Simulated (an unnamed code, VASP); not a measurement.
SiC: VASP beside the unnamed code

```
CELL_PARAMETERS angstrom
0.00000 6.25728 0.00000
-5.41896 -3.12864 0.00000
0.00000 0.00000 21.08000
ATOMIC_POSITIONS crystal
Si 0.41667 0.33333 0.64557
Si 0.41760 0.83387 0.64670
Si 0.91694 0.33326 0.64709
Si 0.91721 0.83330 0.64675
C 0.58370 0.16731 0.64710
C 0.58392 0.66684 0.64645
C 0.08305 0.16621 0.64722
C 0.08442 0.66676 0.64828
```

Alike in both runs: task single point; functional PBE; dispersion D4; k mesh 6 × 6 × 1; occupations gaussian, width 0.04 eV; no spin polarisation.

|  | VASP | unnamed code |
| --- | --- | --- |
| version | VASP 6.6.1 | unnamed code |
| potentials or method | VASP PAW PBE potentials, release 64 (Si, C) | scalar-relativistic, plane waves, PAW |
| plane-wave cutoff (eV) | 520 | 420 |
| valence electrons in the cell | 32 | 32 |

|  | VASP | unnamed code | unnamed code less VASP |
| --- | --- | --- | --- |
| gap on the k mesh at the Fermi level (eV) | 2.45 | 2.45 | +0.008 |
| least direct gap on the mesh (eV) | 2.45 | 2.45 | +0.008 |
| rms of the force components (eV/Å) | 0.067 | 0.066 | -0.0002 |

Atom by atom the forces differ by 0.000 eV/Å (rms over components). The unnamed code warned: «dispersion_switch_in_reach».

Run times:

- unnamed code: 7.4 s of wall time on 4 threads of an Intel Xeon Platinum 8488C (Sapphire Rapids), started by `dft run input.yaml --threads 4 --pin off --max-ram 10240MiB --backend cpu --events-out ev --progress --plain --runs-dir out`.

Each time is that of a single run on a host shared with other jobs, which can slow it. A time includes anything else that the run computed. The unnamed code was a development build.
